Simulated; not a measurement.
# NaCrO2 (element-swapped structure): how the settings move a single-point run

How sensitive is a single-point run of NaCrO2 (element-swapped structure) to its settings? A reference run comes first, then four runs with altered input.

Method: reference: DFT PBE, plane waves, PAW, scalar-relativistic, no spin polarisation.

## 1. The starting structure

Symmetry: R-3m, No. 166, trigonal system. Conventional cell: a = 3.035 Å, b = 3.035 Å, c = 15.599 Å, α = 90.00°, β = 90.00°, γ = 120.00°. Na (site symmetry -3m) has 6 O at 2.30 Å as nearest neighbours. Cr (site symmetry -3m) is surrounded by 6 O at 2.08 Å. Around O (site symmetry 3m) lie 3 Cr at 2.08 Å and 3 Na at 2.30 Å.

Structure file:

```
CELL_PARAMETERS angstrom
3.03543 0.00000 0.00000
-1.51771 2.62876 0.00000
0.00000 -1.75250 5.19965
ATOMIC_POSITIONS crystal
Na 0.50000 0.00000 0.50000
Cr 0.00000 0.00000 0.00000
O 0.26200 0.52400 0.78600
O 0.73800 0.47600 0.21400
```

## 2. Reference

Contents of input.yaml:

```yaml
crystal:
  lattice:
    - [3.035423, 0.0, 0.0]
    - [-1.517712, 2.628757, 0.0]
    - [0.0, -1.752502, 5.199653]
  atoms:
    - { symbol: Na, position: [0.5, 0.0, 0.5] }
    - { symbol: Cr, position: [0.0, 0.0, 0.0] }
    - { symbol: O, position: [0.262, 0.524, 0.786] }
    - { symbol: O, position: [0.738, 0.476, 0.214] }
  symmetry: { tolerance: 0.0003 }
kpoints:
  mp_grid: { grid: [7, 7, 7], shift: [0, 0, 0] }
magnetization:
  spin_polarized: false
scf:
  occupations: { method: fermi_dirac, width: 0.0244 }
hamiltonian:
  pseudopotentials: { kind: paw }
  xc: pbe
basis:
  ecutwfc: 420
output:
  forces: true
  stress: true
  eigenvalues: true
  write_density: true
  write_potential: true
  elf: true
  volumetric_format: npy
```

Launch:

```sh
dft run input.yaml --threads 1 --pin off --max-ram 2560MiB --backend cpu --events-out ev --progress --plain --runs-dir out
```

Standard output, shortened:

```text
Warning: crystal.lattice misses the space group found at crystal.symmetry.tolerance 3.0e-4 in a digit that the deck types, which is why this is a warning: making the lattice exact moves one of its numbers by a whole unit of that number's last typed decimal, or more. The operation that it [...]
Warning: RAYON_NUM_THREADS=1 ignored (pool sized by the plan → 1); use --threads N
[...]
Pseudopotentials: kind: paw
Pseudopotential: Na, paw, valence charge 9, recommended cutoff 420 eV (normal), Na.paw
Pseudopotential: Cr, paw, valence charge 14, recommended cutoff 420 eV (normal), Cr.paw
Pseudopotential: O, paw, valence charge 6, recommended cutoff 420 eV (normal), O.paw
Functional definition: PBE
[...]
Crystal: 4 atoms, lattice volume = 41.490 Å³
Basis set: ecut = 420 eV, 803 PW (Γ), exchange–correlation on 48×48×80 points (8 copies of the dense FFT grid, shifted against one another)
Bands: 22, of which v1, the nominal top of the filled ones, is band 18 counted from 1 (17 counted from 0)
Symmetry: 12 space group operations
Space group: R-3m (ITA 166), of the structure as read, at distance tolerance 1.0e-3 Å
k-points: 44 of 343
[...]
SCF iter   1: F=—  HF=-6000.206197 eV  |F-HF|=—  |Δ(HF+E_count)|=         —  Δρ=4.67e-3  dr2=3.99e-3  ethr=1.77e-3  ⟨swp⟩=4.8  Hψ=3684  notcnv=0
[...]
SCF iter   7: F=-6000.208904 eV  HF=-6000.208904 eV  |F-HF|=1.28e-8  |Δ(HF+E_count)|=   1.25e-7  Δρ=6.50e-6  dr2=7.99e-9  ethr=2.86e-10  ⟨swp⟩=6.1  Hψ=5812  notcnv=0
[...]
SCF converged after 7 iterations
Free energy (F): -6000.208904 eV
[...]
E sigma→0 (E₀):  -6000.202072 eV
Entropy (-TS):   -0.013663 eV (-3.416 meV/atom)
Fermi energy:    10.679435 eV
[...]
--- Forces (eV/Å), atoms counted from 1 ---
  atom   1  Na     0.00000000     0.00000000     0.00000000
  atom   2  Cr     0.00000000     0.00000000     0.00000000
  atom   3  O     -0.00000004     0.00000030     1.17802632
  atom   4  O      0.00000004    -0.00000030    -1.17802632
[...]
--- Stress (GPa, compression-positive) ---
      -16.948987      -0.000000      -0.000001
       -0.000000     -16.948987       0.000004
       -0.000001       0.000004      -0.870699
  P = ⅓ Tr σ = -11.5896 GPa (-115.896 kbar)
--- Band table (eV; the first three rows and the last of 44) ---
  k-point 0: bands = ["-61.8615", "-40.6868", "-33.1887", "-33.1887", "-33.0979", "-12.7264", "-12.5326", "-12.5326", "-9.0852", "-7.7840", "3.8658", "5.5346", "5.5346", "7.6180", "7.7698", "7.7698", "10.0304", "10.0304", "10.7556", "12.6321", "12.6321", "13.6718"]
[...]
```

Wall time 2.7 s (1 thread of Arm Neoverse V2, shared host); peak memory 0.33 GiB.

## 3. Changed: occupations.method tetrahedron_uncorrected, scf.algorithm density_mixing, width left out

input.yaml, as its differences from that of step 2:

```diff
@@ -16,3 +16,4 @@
 scf:
-  occupations: { method: fermi_dirac, width: 0.0244 }
+  occupations: { method: tetrahedron_uncorrected }
+  algorithm: density_mixing
 hamiltonian:
@@ -26,5 +27 @@
   eigenvalues: true
-  write_density: true
-  write_potential: true
-  elf: true
-  volumetric_format: npy
```

Launch:

```sh
dft run input.yaml --threads 1 --pin off --max-ram 2560MiB --backend cpu --events-out ev --progress --plain --runs-dir out
```

Standard output, shortened:

```text
Warning: crystal.lattice misses the space group found at crystal.symmetry.tolerance 3.0e-4 in a digit that the deck types, which is why this is a warning: making the lattice exact moves one of its numbers by a whole unit of that number's last typed decimal, or more. The operation that it [...]
Warning: RAYON_NUM_THREADS=1 ignored (pool sized by the plan → 1); use --threads N
[...]
[... 5 set-up lines as earlier in the session ...]
[...]
Crystal: 4 atoms, lattice volume = 41.490 Å³
Basis set: ecut = 420 eV, 803 PW (Γ), exchange–correlation on 48×48×80 points (8 copies of the dense FFT grid, shifted against one another)
Bands: 22, of which v1, the nominal top of the filled ones, is band 18 counted from 1 (17 counted from 0)
[... 2 set-up lines as earlier in the session ...]
k-points: 44 of 343
[...]
SCF iter   1: F=—  HF=-6000.192585 eV  |F-HF|=—  |Δ(HF+E_count)|=         —  Δρ=4.99e-3  dr2=4.73e-3  ethr=1.77e-3  ⟨swp⟩=4.7  Hψ=3709  notcnv=0
[...]
SCF iter   9: F=-6000.195197 eV  HF=-6000.195197 eV  |F-HF|=4.63e-9  |Δ(HF+E_count)|=   6.61e-9  Δρ=3.61e-6  dr2=3.56e-9  ethr=2.86e-10  ⟨swp⟩=4.0  Hψ=3029  notcnv=0
[...]
SCF converged after 9 iterations
Free energy (F): -6000.195197 eV
[...]
E sigma→0 (E₀):  -6000.195197 eV
Entropy (-TS):   -0.000012 eV (-0.003 meV/atom)
Fermi energy:    10.690590 eV
[...]
--- Forces (eV/Å), atoms counted from 1 ---
  atom   1  Na    -0.00000000    -0.00000000     0.00000000
  atom   2  Cr     0.00000000     0.00000000     0.00000000
  atom   3  O     -0.00000004     0.00000031     1.19164825
  atom   4  O      0.00000004    -0.00000031    -1.19164825
[...]
--- Stress (GPa, compression-positive) ---
      -16.873166      -0.000000      -0.000001
       -0.000000     -16.873166       0.000004
       -0.000001       0.000004      -0.992776
  P = ⅓ Tr σ = -11.5797 GPa (-115.797 kbar)
--- Band table (eV; the first three rows and the last of 44) ---
[... band rows left out ...]
[...]
```

Run time: 2.4 s. Hardware: 1 thread of Arm Neoverse V2, shared host; peak memory 0.32 GiB.

Changing the smearing and solver moves the energy by +1.7 meV/atom (σ→0 values).

## 4. Variant: mp_grid.grid [9, 9, 9]

input.yaml, as its differences from that of step 2:

```diff
@@ -12,3 +12,3 @@
 kpoints:
-  mp_grid: { grid: [7, 7, 7], shift: [0, 0, 0] }
+  mp_grid: { grid: [9, 9, 9], shift: [0, 0, 0] }
 magnetization:
@@ -26,5 +26 @@
   eigenvalues: true
-  write_density: true
-  write_potential: true
-  elf: true
-  volumetric_format: npy
```

Launch:

```sh
dft run input.yaml --threads 1 --pin off --max-ram 2560MiB --backend cpu --events-out ev --progress --plain --runs-dir out
```

Standard output, shortened:

```text
Warning: crystal.lattice misses the space group found at crystal.symmetry.tolerance 3.0e-4 in a digit that the deck types, which is why this is a warning: making the lattice exact moves one of its numbers by a whole unit of that number's last typed decimal, or more. The operation that it [...]
Warning: RAYON_NUM_THREADS=1 ignored (pool sized by the plan → 1); use --threads N
[...]
[... 5 set-up lines as earlier in the session ...]
[...]
Crystal: 4 atoms, lattice volume = 41.490 Å³
Basis set: ecut = 420 eV, 803 PW (Γ), exchange–correlation on 48×48×80 points (8 copies of the dense FFT grid, shifted against one another)
Bands: 22, of which v1, the nominal top of the filled ones, is band 18 counted from 1 (17 counted from 0)
[... 2 set-up lines as earlier in the session ...]
k-points: 85 of 729
[...]
SCF iter   1: F=—  HF=-6000.210150 eV  |F-HF|=—  |Δ(HF+E_count)|=         —  Δρ=4.56e-3  dr2=2.45e-3  ethr=1.77e-3  ⟨swp⟩=4.8  Hψ=7092  notcnv=0
[...]
SCF iter   6: F=-6000.213115 eV  HF=-6000.213115 eV  |F-HF|=3.40e-8  |Δ(HF+E_count)|=   8.21e-8  Δρ=1.32e-5  dr2=5.69e-8  ethr=2.86e-10  ⟨swp⟩=3.2  Hψ=6859  notcnv=0
[...]
SCF converged after 6 iterations
Free energy (F): -6000.213115 eV
[...]
E sigma→0 (E₀):  -6000.208345 eV
Entropy (-TS):   -0.009539 eV (-2.385 meV/atom)
Fermi energy:    10.669013 eV
[...]
--- Forces (eV/Å), atoms counted from 1 ---
  atom   1  Na     0.00000000     0.00000000     0.00000000
  atom   2  Cr     0.00000000    -0.00000000     0.00000000
  atom   3  O     -0.00000004     0.00000029     1.14263189
  atom   4  O      0.00000004    -0.00000029    -1.14263189
[...]
--- Stress (GPa, compression-positive) ---
      -17.217689      -0.000000      -0.000001
       -0.000000     -17.217689       0.000004
       -0.000001       0.000004      -0.533195
  P = ⅓ Tr σ = -11.6562 GPa (-116.562 kbar)
--- Band table (eV; the first three rows and the last of 85) ---
[... band rows left out ...]
[...]
```

Run time: 3.8 s. Hardware: 1 thread of Arm Neoverse V2, shared host; peak memory 0.35 GiB.

Changing the k-point mesh moves the energy by -1.1 meV/atom, and the largest force goes from 1.18 to 1.14 eV/Å. Sampling errors of the energy have no fixed sign.

## 5. Changed: scf.algorithm density_mixing, ecutrho_ratio 8

input.yaml, as its differences from that of step 2:

```diff
@@ -17,2 +17,3 @@
   occupations: { method: fermi_dirac, width: 0.0244 }
+  algorithm: density_mixing
 hamiltonian:
@@ -22,2 +23,3 @@
   ecutwfc: 420
+  ecutrho_ratio: 8
 output:
@@ -26,5 +28 @@
   eigenvalues: true
-  write_density: true
-  write_potential: true
-  elf: true
-  volumetric_format: npy
```

Launch:

```sh
dft run input.yaml --threads 1 --pin off --max-ram 2560MiB --backend cpu --events-out ev --progress --plain --runs-dir out
```

Standard output, shortened:

```text
Warning: crystal.lattice misses the space group found at crystal.symmetry.tolerance 3.0e-4 in a digit that the deck types, which is why this is a warning: making the lattice exact moves one of its numbers by a whole unit of that number's last typed decimal, or more. The operation that it [...]
Warning: RAYON_NUM_THREADS=1 ignored (pool sized by the plan → 1); use --threads N
[...]
[... 5 set-up lines as earlier in the session ...]
[...]
Crystal: 4 atoms, lattice volume = 41.490 Å³
Basis set: ecut = 420 eV, 803 PW (Γ), exchange–correlation on 60×60×108 points (8 copies of the dense FFT grid, shifted against one another)
Bands: 22, of which v1, the nominal top of the filled ones, is band 18 counted from 1 (17 counted from 0)
[... 2 set-up lines as earlier in the session ...]
k-points: 44 of 343
[...]
SCF iter   1: F=—  HF=-6000.206357 eV  |F-HF|=—  |Δ(HF+E_count)|=         —  Δρ=5.09e-3  dr2=3.98e-3  ethr=1.77e-3  ⟨swp⟩=4.8  Hψ=3684  notcnv=0
[...]
SCF iter   7: F=-6000.208909 eV  HF=-6000.208909 eV  |F-HF|=1.11e-8  |Δ(HF+E_count)|=   1.21e-7  Δρ=6.36e-6  dr2=6.64e-9  ethr=2.86e-10  ⟨swp⟩=2.9  Hψ=3336  notcnv=0
[...]
SCF converged after 7 iterations
Free energy (F): -6000.208909 eV
[...]
E sigma→0 (E₀):  -6000.202078 eV
Entropy (-TS):   -0.013663 eV (-3.416 meV/atom)
Fermi energy:    10.679457 eV
[...]
--- Forces (eV/Å), atoms counted from 1 ---
  atom   1  Na     0.00000000    -0.00000000     0.00000000
  atom   2  Cr     0.00000000     0.00000000     0.00000000
  atom   3  O     -0.00000004     0.00000030     1.17803595
  atom   4  O      0.00000004    -0.00000030    -1.17803595
[...]
--- Stress (GPa, compression-positive) ---
      -16.948640      -0.000000      -0.000001
       -0.000000     -16.948640       0.000004
       -0.000001       0.000004      -0.870334
  P = ⅓ Tr σ = -11.5892 GPa (-115.892 kbar)
--- Band table (eV; the first three rows and the last of 44) ---
[... band rows left out ...]
[...]
```

Run time: 2.4 s. Hardware: 1 thread of Arm Neoverse V2, shared host; peak memory 0.36 GiB.

Changing the solver and numerical grids hardly moves the energy: 0.0 meV/atom.

## 6. Changed: occupations.method tetrahedron, width left out

input.yaml, as its differences from that of step 2:

```diff
@@ -16,3 +16,3 @@
 scf:
-  occupations: { method: fermi_dirac, width: 0.0244 }
+  occupations: { method: tetrahedron }
 hamiltonian:
@@ -26,5 +26 @@
   eigenvalues: true
-  write_density: true
-  write_potential: true
-  elf: true
-  volumetric_format: npy
```

Launch:

```sh
dft run input.yaml --threads 1 --pin off --max-ram 2560MiB --backend cpu --events-out ev --progress --plain --runs-dir out
```

Standard output, shortened:

```text
Warning: output.forces, output.stress, relax.cell or npt_langevin: where a Kohn–Sham band that disperses or a degenerate level is filled in part under the method tetrahedron, the forces or the stress that this run publishes need not agree with its energy (scf.occupations.method in the [...]
Warning: crystal.lattice misses the space group found at crystal.symmetry.tolerance 3.0e-4 in a digit that the deck types, which is why this is a warning: making the lattice exact moves one of its numbers by a whole unit of that number's last typed decimal, or more. The operation that it [...]
Warning: RAYON_NUM_THREADS=1 ignored (pool sized by the plan → 1); use --threads N
[...]
[... 5 set-up lines as earlier in the session ...]
[...]
Crystal: 4 atoms, lattice volume = 41.490 Å³
Basis set: ecut = 420 eV, 803 PW (Γ), exchange–correlation on 48×48×80 points (8 copies of the dense FFT grid, shifted against one another)
[...]
k-points: 44 of 343
[...]
SCF iter   1: F=—  HF=-6000.201140 eV  |F-HF|=—  |Δ(HF+E_count)|=         —  Δρ=4.81e-3  dr2=3.52e-3  ethr=1.77e-3  ⟨swp⟩=4.7  Hψ=3709  notcnv=0
[...]
SCF iter   9: F=-6000.203940 eV  HF=-6000.203940 eV  |F-HF|=6.38e-9  |Δ(HF+E_count)|=   1.95e-8  Δρ=5.38e-6  dr2=8.14e-9  ethr=2.86e-10  ⟨swp⟩=4.0  Hψ=3058  notcnv=0
[...]
SCF converged after 9 iterations
Stability not checked: this state was not tested for a lower state beside it, because cold or Methfessel-Paxton smearing, or corrected tetrahedra, fill the levels in a way that the test cannot read (fill_not_monotonic; see scf.lower_state_search)
Free energy (F): -6000.203940 eV
[...]
E sigma→0 (E₀):  -6000.203940 eV
Entropy (-TS):   0.000039 eV (0.010 meV/atom)
Fermi energy:    10.680061 eV
[...]
--- Forces (eV/Å), atoms counted from 1 ---
  atom   1  Na    -0.00000000     0.00000000     0.00000000
  atom   2  Cr     0.00000000     0.00000000     0.00000000
  atom   3  O     -0.00000004     0.00000030     1.17570550
  atom   4  O      0.00000004    -0.00000030    -1.17570550
[...]
--- Stress (GPa, compression-positive) ---
      -17.040120      -0.000000      -0.000001
       -0.000000     -17.040120       0.000004
       -0.000001       0.000004      -0.867100
  P = ⅓ Tr σ = -11.6491 GPa (-116.491 kbar)
--- Band table (eV; the first three rows and the last of 44) ---
[... band rows left out ...]
[...]
```

It took 2.4 s on 1 thread of Arm Neoverse V2, shared host; peak memory 0.32 GiB.

Changing the smearing hardly moves the energy: -0.5 meV/atom.

## 7. All runs together

```csv
run,ending,energy change,pressure (GPa),gap (eV),force (eV/Å),cycles,time
reference,converged,0,-11.6,0.00,1.18,7,2.7 s
"1: occupations.method tetrahedron_uncorrected, scf.algorithm density_mixing, width left out",converged,+1.7 meV/atom (σ→0),-11.6,0.00,1.19,9,2.4 s
"2: mp_grid.grid [9, 9, 9]",converged,-1.1 meV/atom,-11.7,0.00,1.14,6,3.8 s
"3: scf.algorithm density_mixing, ecutrho_ratio 8",converged,0.0 meV/atom,-11.6,0.00,1.18,7,2.4 s
"4: occupations.method tetrahedron, width left out",converged,-0.5 meV/atom (σ→0),-11.6,0.00,1.18,9,2.4 s
```

Times don't compare one to one where runs were asked for different outputs or read a saved state (see the inputs); cycles may leave out searches for a lower state.

Residual by cycle in the longest SCF loop of each run; runs are numbered as in the table. The quantity is the density residual dr2, in eV.

```csv
cycle,reference,run 1,run 2,run 3,run 4
1,0.00399,0.00473,0.00245,0.00398,0.00352
2,0.00117,0.00173,5.9e-4,0.00117,0.00143
3,9.8e-4,4.9e-4,0.00114,9.8e-4,7.3e-4
4,2.5e-4,6.8e-5,2.6e-5,2.6e-4,7.6e-5
5,1.6e-5,2.4e-5,1.1e-6,1.4e-5,1.9e-5
6,7.7e-7,4.5e-6,5.7e-8,6.4e-7,4.3e-6
7,8.0e-9,9.2e-7,-,6.6e-9,1.3e-6
8,-,1.7e-7,-,-,2.2e-7
9,-,3.6e-9,-,-,8.1e-9
```

The pressure spans -11.7 to -11.6 GPa over the reference and the converged variants. The reference has no spin polarisation; with Cr present, a magnetic state may lie lower.

Caveats on the reference run: its mesh is coarse for a cell with so small a gap or none; the structure is made up and not relaxed.
